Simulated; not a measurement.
The calculation used DFT PBE, scalar-relativistic, plane waves, PAW. All cells share a 420 eV cutoff and Γ-centred k meshes spaced about 0.3 Å⁻¹ or finer (0.25 for metals, 2π included). No spin polarisation in the final relaxations.

These are static total energies at zero pressure. All come from trial cells, and lower structures may exist.

Question: These unrelaxed guesses for Y4F3 are each relaxed within their symmetry. Order them by the energy at which they end, lowest first.
1.

```
Y F
1.0
     3.70000    0.00000    0.00000
     0.00000    3.70000    0.00000
     0.00000    0.00000   18.10000
Y F
8 6
Direct
  0.00000 0.50000 0.67600
  0.50000 0.00000 0.55900
  0.50000 0.00000 0.79300
  0.00000 0.50000 0.20700
  0.00000 0.50000 0.93100
  0.50000 0.00000 0.06900
  0.50000 0.00000 0.32400
  0.00000 0.50000 0.44100
  0.50000 0.50000 0.86200
  0.00000 0.00000 0.86200
  0.50000 0.50000 0.13800
  0.00000 0.00000 0.13800
  0.50000 0.50000 0.00000
  0.00000 0.00000 0.00000
```

2.

```
Y F
1.0
     4.95291    0.00000    0.00000
     0.00000    4.95291    0.00000
     0.00000    0.00000    5.12633
Y F
4 3
Cartesian
  1.2654 1.2654 1.3314
  3.6875 3.6875 1.3314
  3.6875 1.2654 3.7949
  1.2654 3.6875 3.7949
  0.0000 0.0000 0.0000
  0.0000 0.0000 2.5632
  2.4765 2.4765 0.0000
```

3.

```
Y F
1.0
    -3.96000    3.96000    3.96000
     3.96000   -3.96000    3.96000
     3.96000    3.96000   -3.96000
Y F
8 6
Cartesian
  1.3226 5.2826 -1.3226
  3.3026 0.6574 -0.6574
  0.6574 -0.6574 3.3026
  5.2826 -1.3226 1.3226
  -1.3226 1.3226 5.2826
  -0.6574 3.3026 0.6574
  2.6374 2.6374 2.6374
  0.6574 0.6574 0.6574
  5.9400 0.9900 0.0000
  0.9900 0.0000 5.9400
  0.0000 1.9800 2.9700
  0.0000 5.9400 0.9900
  1.9800 2.9700 0.0000
  2.9700 0.0000 1.9800
```

4.

```
Y F
1.0
     5.18249    0.00000    0.00000
     0.00000    5.18249    0.00000
     0.00000    0.00000    5.18249
Y F
4 3
Direct
  0.72378 0.27622 0.27622
  0.27622 0.72378 0.27622
  0.27622 0.27622 0.72378
  0.72378 0.72378 0.72378
  0.00000 0.00000 0.50000
  0.50000 0.00000 0.00000
  0.00000 0.50000 0.00000
```

Answer: 2 (ends in P-42m, 0 meV/atom), 1 (ends in P4/nmm, 25 meV/atom), 3 (ends in I-43d, 89 meV/atom), 4 (ends in P-43m, 125 meV/atom).

In P-42m, P-43m an odd number of electrons in the primitive cell allows no gap without spin; a larger cell or a magnetic state could open one. With atoms moved at random, P-42m came back. Without a clear test, and held by symmetry: P4/nmm, I-43d and P-43m. Some types were kept out of the candidates beforehand, so the set may lack a known form.

Timing: 8 of the runs behind this (PBE cell relaxation; inputs of 7 to 14 atoms) took 16 s to 9.6 min of wall time each (median 1.7 min), on one thread of Intel Xeon at 2.7 GHz. Launch command: `dft run input.yaml --threads 1 --pin off --max-ram 2560MiB --backend cpu --events-out ev --progress --plain --runs-dir out`. The hosts were shared, so the times are rough. The program was a development build.
